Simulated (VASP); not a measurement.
Input of a VASP 6.6.1 run:

The input INCAR:

```
PREC = Accurate
ENCUT = 600
EDIFF = 1E-6
ISMEAR = -1
SIGMA = 0.1
LREAL = False
LASPH = True
NELM = 60
ALGO = Normal
ISIF = 3
LWAVE = False
LCHARG = False
GGA = PS
IBRION = 2
NSW = 60
EDIFFG = -0.01
```

Contents of KPOINTS:

```
Automatic mesh
0
Gamma
  5 5 5
  0.5 0.5 0.5
```

The input POSCAR:

```
CaTl
1.0
    3.8149370000      0.0000000000      0.0000000000
    0.0000000000      3.8149370000      0.0000000000
    0.0000000000      0.0000000000      3.8149370000
Tl Ca
1 1
Direct
    0.5000000000      0.5000000000      0.5000000000
    0.0000000000      0.0000000000      0.0000000000
```

Potentials or basis: VASP PAW PBE potentials, release 64 (Tl_d, Ca_sv).

Launch:

```sh
$ cat potpaw_PBE.64/Tl_d/POTCAR potpaw_PBE.64/Ca_sv/POTCAR > POTCAR
$ mpirun -np 1 vasp_std > vasp.out
```

Question: Estimate the relaxed cell.

Answer: a = 3.812 Å, b = 3.812 Å, c = 3.812 Å, α = 90.00°, β = 90.00°, γ = 90.00°.

Question: Predict the band gap on the k mesh.

Answer: None (metal or under the smearing width).

Question: Estimate the relaxed volume.

Answer: 27.70 Å³/atom.

Final structure:
```
Tl Ca
1.0
     3.81219    0.00000    0.00000
     0.00000    3.81219    0.00000
     0.00000    0.00000    3.81219
Tl Ca
1 1
Cartesian
  1.9061 1.9061 1.9061
  0.0000 0.0000 0.0000
```

Caveat: the PAW data sets were made with another functional, which shifts forces and pressure a little. Spin-orbit coupling is left out, which matters for the levels of Tl.

Cost: the PBEsol cell relaxation behind this (2 atoms in its input) took 19 s (wall time) on one MPI rank of AMD EPYC 7R43 (Zen 3). The host was shared, so the time is rough.
